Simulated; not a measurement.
# ScS: the cost of one run

Program: an electronic-structure code through its Python package. Level of theory: DFT PBEsol, plane waves, PAW. These are calculated values, not measurements.

### Step 1. The structure

It takes space group Fm-3m (No. 225, cubic). The conventional cell has a = 5.166 Å, b = 5.166 Å, c = 5.166 Å, α = 90.00°, β = 90.00°, γ = 90.00°. Around Sc (site symmetry m-3m) lie 6 S at 2.58 Å. Around S (site symmetry m-3m) lie 6 Sc at 2.58 Å.

The script holds or builds the structure itself.

### Step 2. Script

zeeman_scs.py reads:

```python
"""Spin moment of ScS in a magnetic field."""

import dft as az
import numpy as np


def main() -> None:
    crystal = (
        az.Lattice.from_parameters(3.652914, 3.652914, 3.652914, alpha=60.0, beta=60.0, gamma=60.0)
        .atom("Sc", (0.5, 0.5, 0.5))
        .atom("S", (0.0, 0.0, 0.0))
    )

    job = crystal.calculation()
    job = job.scf(tolerance=1e-09, self_checks="low")
    job = job.functional("PBEsol").basis(260, xc_grid=1)
    job = job.occupations("cold").kpoints(mesh=(8, 8, 8))
    job = job.spin("collinear")
    # the field acts on the spins alone; such large fields lift the response over the noise
    rows = []
    for tesla in [-200, 0, 200]:
        data = (job.magnetic_field(tesla) if tesla else job).run(threads=1, pin="off").report
        rows.append((tesla, data["magnetization_mub"], data["free_energy_ev"], data["components"].get("e_zeeman", 0.0)))
    for row in rows:
        print("; ".join(f"{name} = {round(v, 4) if isinstance(v, float) else v}" for name, v in zip(["B (T)", "moment muB", "F eV", "Zeeman term eV"], row)))
    slope = np.polyfit([row[0] for row in rows], [row[1] for row in rows], 1)[0]
    print(f"dM/dB = {1000 * slope:.4f} muB per 1000 T per cell")


if __name__ == "__main__":
    main()
```

### Step 3. What the engine is handed

The package turns the script's settings into the engine's input (first run):

```yaml
crystal:
  lattice:
    a: 3.652914
    b: 3.652914
    c: 3.652914
    alpha: 60.0
    beta: 60.0
    gamma: 60.0
  atoms:
    - { symbol: Sc, position: [0.5, 0.5, 0.5] }
    - { symbol: S, position: [0.0, 0.0, 0.0] }
basis:
  ecutwfc: 260.0
  xc_grid: 1
kpoints:
  mp_grid:
    grid: [8, 8, 8]
hamiltonian:
  xc: pbesol
magnetization:
  spin_polarized: true
  magnetic_field: -200.0
scf:
  self_checks: low
  convergence:
    dr2_threshold: 1.0e-09
  occupations:
    method: cold
```

### Step 4. Launch

On the command line:

```console
$ python zeeman_scs.py
```

Q: Estimate wall time and peak memory on 1 thread of Intel Xeon Platinum 8375C at 2.90GHz (Ice Lake), shared host.

About 6.5 s, with a peak of 0.37 GiB.
